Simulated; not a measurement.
Computed with DFT PBE, scalar-relativistic, plane waves, PAW. Settings: cutoff 420 eV, Γ-centred meshes spaced at most about 0.3 Å⁻¹ (2π included), Gaussian smearing. No spin polarisation in the final relaxations.

All energies are static (0 K, no zero-point motion).

Two forms of LaCl3 were relaxed alike.

A.

```
CELL_PARAMETERS angstrom
0.00000 3.56657 3.56657
3.56657 0.00000 3.56657
3.56657 3.56657 0.00000
ATOMIC_POSITIONS crystal
La 0.00000 0.00000 0.00000
Cl 0.25000 0.25000 0.25000
Cl 0.75000 0.75000 0.75000
Cl 0.50000 0.50000 0.50000
```

B.

```
CELL_PARAMETERS angstrom
4.49941 0.00000 0.00000
0.00000 4.49941 0.00000
0.00000 0.00000 4.49941
ATOMIC_POSITIONS crystal
La 0.00000 0.00000 0.00000
Cl 0.00000 0.50000 0.50000
Cl 0.50000 0.00000 0.50000
Cl 0.50000 0.50000 0.00000
```

**Question.** Which is lower in energy, and by how much?

**Answer.** A is lower, by 116 meV/atom. A has the BiF3 (D0_3) type, space group Fm-3m (No. 225), 22.7 Å³/atom and a gap of 2.35 eV on its mesh; B has space group Pm-3m (No. 221), 22.8 Å³/atom and a gap of 1.52 eV. Counting Cl atoms around La (those within 1.25 times the shortest such distance or 1.15 times the sum of covalent radii; a plus sign parts nearer from farther groups), A has La 8+6 and B has La 12. Both come from invented guesses.

Kohn–Sham gaps at this level usually fall short of measured ones. Cells relaxed within their symmetry can be saddle points.

Run times: of two of the runs behind this (PBE cell relaxation; inputs of 4 atoms), the shorter needed 8.6 s of wall time and the longer 9 s, on one thread of Intel Xeon Platinum 8375C (Ice Lake). Launch command: `dft run input.yaml --threads 1 --pin off --max-ram 2048MiB --backend cpu --events-out ev --progress --plain --runs-dir out`. The hosts were shared with other jobs. The program was a development build.
